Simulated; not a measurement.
Computed with an electronic-structure code, DFT PBE, scalar-relativistic, plane waves, PAW. All cells share a 420 eV cutoff and Γ-centred k meshes spaced at most about 0.3 Å⁻¹ (2π included). No spin polarisation in the final relaxations.

Temperature and zero-point effects are left out. All come from trial cells, and lower structures may exist.

Question: Order these relaxed structures of Al5BSb6 by energy, lowest first, with the energy over the lowest of them.
1.

Space group P-4m2 (No. 115). a = 4.273 Å, b = 4.273 Å, c = 18.442 Å, α = 90.00°, β = 90.00°, γ = 90.00°
```
atom  site  symmetry       x       y       z
  Al    2e      2mm. 0.0000  0.0000  0.8267
  Al    1b      -4m2  0.5000  0.5000  0.0000
  Al    2f      2mm. 0.5000  0.5000  0.3463
   B    1d      -4m2  0.0000  0.0000  0.5000
  Sb    2g      2mm. 0.5000  0.0000  0.9134
  Sb    2g      2mm. 0.5000  0.0000  0.2599
  Sb    2g      2mm. 0.0000  0.5000  0.4336
```

2.

Space group P31m (No. 157). a = 7.404 Å, b = 7.404 Å, c = 7.046 Å, α = 90.00°, β = 90.00°, γ = 120.00°
```tsv
atom	site	symmetry	x	y	z
Al	2b	3..	0.3333	0.6667	0.5018
Al	3c	..m	0.0000	0.6801	0.0006
B	1a	3.m	0.0000	0.0000	0.4972
Sb	2b	3..	0.3333	0.6667	0.8834
Sb	1a	3.m	0.0000	0.0000	0.8282
Sb	3c	..m	0.0000	0.7040	0.3844
```

Answer: 2 (0 meV/atom), 1 (33 meV/atom). Forms: 2 Al and B ordered on wurtzite sites, P31m; 1 Al and B ordered on zinc blende sites, P-4m2. Counting Sb atoms around Al and B (those within 1.25 times the shortest such distance or 1.15 times the sum of covalent radii): cell 2 has Al 4, B 4; cell 1 has Al 4, B 4.

Spin–orbit coupling, which can matter for Sb, is left out. Cells relaxed within their symmetry can be saddle points. Some structure types and database cells were kept out of the candidates from the start, so a known form may be missing.

Time and hardware: of two of the runs behind this (PBE cell relaxation; inputs of 12 atoms), the shorter needed 9 min of wall time and the longer 14 min, on one thread of Intel Xeon at 2.5 GHz (Skylake/Cascade Lake). Launch command: `dft run input.yaml --threads 1 --pin off --max-ram 2560MiB --backend cpu --events-out ev --progress --plain --runs-dir out`. The hosts were shared with other jobs. The program was a development build.
